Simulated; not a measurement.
A free-standing layer: SbAs (flat honeycomb layer)

A guessed layer is relaxed in its plane on PAW files, symmetry kept. The start:

```yaml
crystal:
  lattice:
    - [4.28994, 0.00000, 0.00000]
    - [-2.14497, 3.71520, 0.00000]
    - [0.00000, 0.00000, 22.00000]
  atoms:
    - { symbol: As, position: [0.33333, 0.66667, 0.50000] }
    - { symbol: Sb, position: [0.66667, 0.33333, 0.50000] }
```

Computed with an electronic-structure code; functional PBE, scalar-relativistic. Settings: a Γ-centred 12×12×1 k mesh, Fermi–Dirac smearing of 0.03 eV, no spin polarisation. Methods: LAPW: all electrons, basis error target 1 meV/atom; PAW: frozen-core files, cutoff 420 eV.

The relaxation takes a 12×12×1 mesh and no images along the normal. Single points take 16 Å of vacuum and a dipole correction. Whether the layer is stable against distortions or other structures wasn't tested.

Spin–orbit coupling is left out, which matters for the heavy atoms. Where bands touch without spin–orbit coupling, it can open a gap.

**Question.** What geometry does it relax to?

**Answer.** a = 4.703 Å, flat, shortest distance 2.715 Å. LAPW, relaxing on from there, ends at a = 4.703 Å. The cell:
```
CELL_PARAMETERS angstrom
4.70336 0.00000 0.00000
-2.35168 4.07323 0.00000
0.00000 0.00000 16.00000
ATOMIC_POSITIONS crystal
As 0.33333 0.66667 0.50000
Sb 0.66667 0.33333 0.50000
```

**Question.** What are its gap and its levels against the vacuum?

**Answer.** LAPW: no gap, work function 4.68 eV. PAW: no gap, work function 4.68 eV.

**Question.** How does its energy compare with the elements (As grey As, Sb A7)?

**Answer.** It lies at +0.590 eV/atom by LAPW and +0.589 eV/atom by PAW. PBE lacks dispersion, which leaves layered or molecular solids underbound, be they references or the compound itself.

**Question.** A field of 0.5 V/Å is applied along the normal, atoms held. What follows?

**Answer.** LAPW finds an induced dipole of 0.1615 e·Å a cell (PAW 0.1615), that is 3.05 Å for 4πα over the area, against 0.00 Å between the outer atoms; the gap is zero (PAW zero).

**Question.** What changes if relativity is switched off, at the same positions?

**Answer.** LAPW then gives: no gap, work function 4.71 eV.

Run times: 7 timed runs behind this (inputs of 2 atoms) took 11 to 71 s of wall time each (median 58 s), on one thread of Intel Xeon 6975P-C (Granite Rapids). Launch command: `dft run input.yaml --threads 1 --pin off --max-ram 3584MiB --backend cpu --events-out ev --progress --plain --runs-dir out`. The hosts were shared with other jobs. The program was a development build.
